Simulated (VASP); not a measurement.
# InGaAs2: relaxation of cell and atoms with PBEsol

Crystal: InGaAs2.

```xyz
16
Lattice="-5.8449 0.0000 5.8449 -5.8449 -5.8449 0.0000 0.0000 -5.8449 5.8449" Properties=species:S:1:pos:R:3 pbc="T T T"
Ga   -2.9224   -2.9224    0.0000
Ga    0.0000    0.0000    0.0000
Ga   -2.9224   -5.8449    2.9224
Ga   -2.9224    0.0000    2.9224
In    0.0000   -2.9224    2.9224
In   -5.8449   -2.9224    2.9224
In   -5.8449   -5.8449    5.8449
In   -2.9224   -2.9224    5.8449
As   -1.4612   -1.4612    1.4612
As   -4.3836   -4.3836    1.4612
As   -1.4612   -4.3836    4.3836
As   -4.3836   -7.3061    4.3836
As   -4.3836   -1.4612    4.3836
As   -7.3061   -4.3836    4.3836
As   -4.3836   -4.3836    7.3061
As   -7.3061   -7.3061    7.3061
```

The cell was built by a generator and needn't be a form met in nature.

| Item | Value |
| --- | --- |
| Program | VASP 6.6.1 |
| Task | relaxation of cell and atoms |
| Functional | PBEsol |
| Potentials or basis | VASP PAW PBE potentials, release 64 (Ga_d, In_d, As) |
| Cutoff | 600 eV |
| k mesh | 6 × 6 × 6 |
| Occupations | gaussian, width 0.03 eV |
| Spin | no spin polarisation |
| Further INCAR settings | ALGO = Normal; EDIFF = 1e-06; IBRION = 2; EDIFFG = -0.01; NSW = 90; ISIF = 3 |

* Relaxed volume: 25.42 Å³/atom
* Relaxed cell: a = 8.314 Å, b = 8.318 Å, c = 8.314 Å, α = 59.98°, β = 60.09°, γ = 59.98°
* Space group after relaxing (to 0.05 Å): Ima2 (No. 46)
* Energy gained by relaxing: 37.3 meV/atom
* Ionic steps: 10
* Pressure after relaxing: 0.0 GPa
* Largest force after relaxing: 0.009 eV/Å
* Band gap on the k mesh: 0.02 eV, direct

Forces in eV/Å, atoms in the order of the input:
```
Ga   0.000  0.000  0.003
Ga   0.000  0.000  0.003
Ga  -0.002  0.002 -0.001
Ga   0.002 -0.002 -0.001
In   0.004 -0.004 -0.001
In  -0.004  0.004 -0.001
In   0.000  0.000  0.009
In   0.000  0.000  0.009
As  -0.001  0.001 -0.004
As   0.001 -0.001 -0.004
As   0.008 -0.001 -0.003
As   0.001 -0.008 -0.003
As  -0.008  0.001 -0.003
As  -0.001  0.008 -0.003
As  -0.002  0.002 -0.001
As   0.002 -0.002 -0.001
```

The path:
```csv
step,energy change (eV),largest force (eV/Å),pressure (GPa),volume (Å³)
1,0.0000,1.3897,1.93,399.35
2,-0.4674,0.5111,-1.23,417.00
3,-0.4735,0.4291,-1.55,419.24
4,-0.5918,0.1116,-0.13,407.87
5,-0.5928,0.1115,0.09,406.62
6,-0.5928,0.1141,0.03,406.87
7,-0.5955,0.0460,-0.02,407.03
8,-0.5959,0.0334,-0.03,407.11
9,-0.5959,0.0342,-0.03,407.12
10,-0.5962,0.0091,0.01,406.78
```

Final structure:
```
Ga In As
1.0
    -5.88455    0.00251    5.87366
    -5.88204   -5.88204    0.00000
     0.00251   -5.88455    5.87366
Ga In As
4 4 8
Direct
  0.99987 0.50013 0.99987
  0.99987 0.00013 0.99987
  0.00030 0.49983 0.50003
  0.50003 0.99983 0.00030
  0.00111 0.99995 0.49900
  0.49900 0.49995 0.00111
  0.49926 0.50074 0.49926
  0.49926 0.00074 0.49926
  0.12974 0.12954 0.11118
  0.11118 0.62954 0.12974
  0.11512 0.13494 0.63476
  0.11512 0.61518 0.63476
  0.63476 0.11518 0.11512
  0.63476 0.63494 0.11512
  0.61987 0.11969 0.64075
  0.64075 0.61969 0.61987
```

Levels at points of the mesh, in eV from the valence-band top:
| k point | band 70 | band 71 | band 72 | band 73 | band 74 | band 75 |
| --- | --- | --- | --- | --- | --- | --- |
| (0.00, 0.00, 0.00) | -0.25 | -0.08 | 0.00 | 0.02 | 0.58 | 0.78 |
| (0.50, 0.00, 0.00) | -0.75 | -0.47 | -0.46 | 0.83 | 1.40 | 1.90 |
| (0.00, 0.50, 0.00) | -0.65 | -0.56 | -0.56 | 1.09 | 1.09 | 2.01 |
| (0.50, 0.50, 0.00) | -1.16 | -1.02 | -0.86 | 1.84 | 1.89 | 2.32 |
| (0.50, 0.00, 0.50) | -1.13 | -1.13 | -0.89 | 1.83 | 2.02 | 2.50 |

It took 81 min on 1 × NVIDIA H100 80GB with 1 thread of AMD EPYC 7R13 Processor (Zen 3), on a shared host, peak memory 2.6 GiB.

Caveat: the PAW data sets were made with another functional, which shifts forces and pressure a little; spin-orbit coupling is left out, which moves the levels of the heavy elements. PBEsol gaps usually lie below the measured ones, often by a third to a half.
